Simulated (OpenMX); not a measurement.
CuO in OpenMX: the effect of volume scale

Crystal: CuO.

```
CELL_PARAMETERS angstrom
0.00000 2.23017 2.23017
2.23017 0.00000 2.23017
2.23017 2.23017 0.00000
ATOMIC_POSITIONS crystal
Cu 0.00000 0.00000 0.00000
O 0.25000 0.25000 0.25000
```

Measurements of this composition are mostly on another form, of space group No. 15.

Alike in all runs:

- Program: OpenMX 3.8.5
- Task: single point
- Functional: PBE
- Potentials or basis: OpenMX 2013 PBE set, Cu6.0H-s3p2d2, O6.0-s2p2d1, grid cutoff 500 Ry
- k mesh: 7 × 7 × 7
- Occupations: fermi-dirac, width 0.05 eV
- Spin: no spin polarisation

| volume scale | pressure (GPa) |
| --- | --- |
| 0.88 | ? |
| 0.92 | 2.9 |
| 0.96 | -2.7 |
| 1 | -7.1 |
| 1.04 | -10.5 |
| 1.08 | -12.7 |

What does the run with volume scale 0.88 give?

Pressure 10.2 GPa.

Worked out: A parabola through the other rows of the pressure, of slope -181 GPa per unit of volume scale there, extrapolates to 9.6 GPa, against the run's 10.2.

Caveats: the basis of atomic orbitals isn't converged, which shifts pressures, moduli and gaps; an odd number of electrons without spin polarisation forces a metal; a magnetic or distorted state may lie lower; the run has no spin polarisation.

Run times: 6 timed runs behind this (PBE single point; inputs of 2 atoms) took 46 to 59 s of wall time each (median 51 s), on one thread of Arm Neoverse V2. Launch command: `openmx CuO.dat -nt 1 > CuO.std`. The hosts were shared, so the times are rough.
